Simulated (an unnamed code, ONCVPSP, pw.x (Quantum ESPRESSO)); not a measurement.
# What a changed setting does to a pw.x run (fcc W)

Potential: optimised norm-conserving Vanderbilt (ONCV), ONCVPSP 4.0.1.1 (patched build), LDA (Perdew-Wang 92); core [Kr] 4d10 4f14 5s2, reference 5p6 5d4 6s2; waves: 6s: rc 2.70 bohr, ncon 4, nbas 7, qcut 2.1 1/bohr, 2 projectors, debl 0.9 Ha; 5p: rc 1.62 bohr, ncon 3, nbas 6, qcut 5.8 1/bohr, 3 projectors, debl 2.9 Ha; 5d: rc 1.70 bohr, ncon 3, nbas 7, qcut 6.2 1/bohr, 2 projectors, debl 1.9 Ha; local part: polynomial inside 1.62 bohr (lpopt 5, dvloc0 6 Ha); core correction: Teter function fitted to the true core (icmod 2), fcfact 0.75.

The reference run (k-mesh 14³, cutoffs 60/240 Ry, Fermi–Dirac 0.01 Ry, mixing_beta 0.4, conv_thr 1e-9, no spin) gives -2.16 GPa at 15.687 Å³/atom, where all-electron LAPW gives 0.24 GPa. This run, with its own iteration cap, changes input_dft to pbee, a wrong or extreme entry chosen on purpose.

```
&control
  calculation='scf', prefix='x', pseudo_dir='./', outdir='./tmp', tstress=.true., disk_io='none'
/
&system
  ibrav=0, nat=1, ntyp=1, ecutwfc=60, ecutrho=240, nbnd=14,
  occupations='smearing', smearing='fd', degauss=0.01, input_dft='pbee'
/
&electrons
  conv_thr=1e-09, mixing_beta=0.4, electron_maxstep=70
/
ATOMIC_SPECIES
W 1.0 W.UPF
CELL_PARAMETERS angstrom
  0.00000000 1.98687235 1.98687235
  1.98687235 0.00000000 1.98687235
  1.98687235 1.98687235 0.00000000
ATOMIC_POSITIONS crystal
W 0.0000 0.0000 0.0000
K_POINTS automatic
14 14 14 0 0 0
```

```bash
pw.x < W.scf.in > W.scf.out
```

Q: How does the run end?

A: It converges in 7 iterations; the free energy moves by +451.78 eV/atom and the pressure by +260.41 GPa. The name is a misspelling that pw.x reads only in part, so most of exchange and correlation is missing and the result is not meaningful.

```
Exchange-correlation= PBEE
     Message from routine setup:
     using ibrav=0 with symmetry is DISCOURAGED, use correct ibrav instead
     lattice parameter (alat)  =       5.3099  a.u.
     unit-cell volume          =     105.8611 (a.u.)^3
     number of electrons       =        12.00
     number of Kohn-Sham states=           14
     kinetic-energy cutoff     =      60.0000  Ry
     charge density cutoff     =     240.0000  Ry
     scf convergence threshold =      1.0E-09
     Exchange-correlation= PBEE
     number of k points=   104  Fermi-Dirac smearing, width (Ry)=  0.0100
     iteration #  1     ecut=    60.00 Ry     beta= 0.40
     total energy              =     -78.56656389 Ry
     estimated scf accuracy    <       0.75422722 Ry
     iteration #  2     ecut=    60.00 Ry     beta= 0.40
     total energy              =     -78.57106599 Ry
     estimated scf accuracy    <       0.08723991 Ry
     iteration #  3     ecut=    60.00 Ry     beta= 0.40
     total energy              =     -78.59480802 Ry
     estimated scf accuracy    <       0.00032118 Ry
     iteration #  4     ecut=    60.00 Ry     beta= 0.40
     total energy              =     -78.59490157 Ry
     estimated scf accuracy    <       0.00005887 Ry
     iteration #  5     ecut=    60.00 Ry     beta= 0.40
     total energy              =     -78.59491846 Ry
     estimated scf accuracy    <       0.00000247 Ry
     iteration #  6     ecut=    60.00 Ry     beta= 0.40
     total energy              =     -78.59491912 Ry
     estimated scf accuracy    <       0.00000009 Ry
     iteration #  7     ecut=    60.00 Ry     beta= 0.40
     the Fermi energy is    36.4107 ev
!    total energy              =     -78.59491914 Ry
     estimated scf accuracy    <          8.3E-10 Ry
     smearing contrib. (-TS)   =      -0.00399502 Ry
     The total energy is F=E-TS. E is the sum of the following terms:
     one-electron contribution =       3.23941033 Ry
     hartree contribution      =       6.37592385 Ry
     xc contribution           =      -0.28580090 Ry
     ewald contribution        =     -87.92045740 Ry
     convergence has been achieved in   7 iterations
          total   stress  (Ry/bohr**3)                   (kbar)     P=     2582.54
     Message from routine punch:
     Nothing written, as per user request (disk_io='none')
```

The run took about 28 s on one core of a shared host (Neoverse-N1, 64 threads, 124 GiB, load 53).

Quantum ESPRESSO was version 7.5.
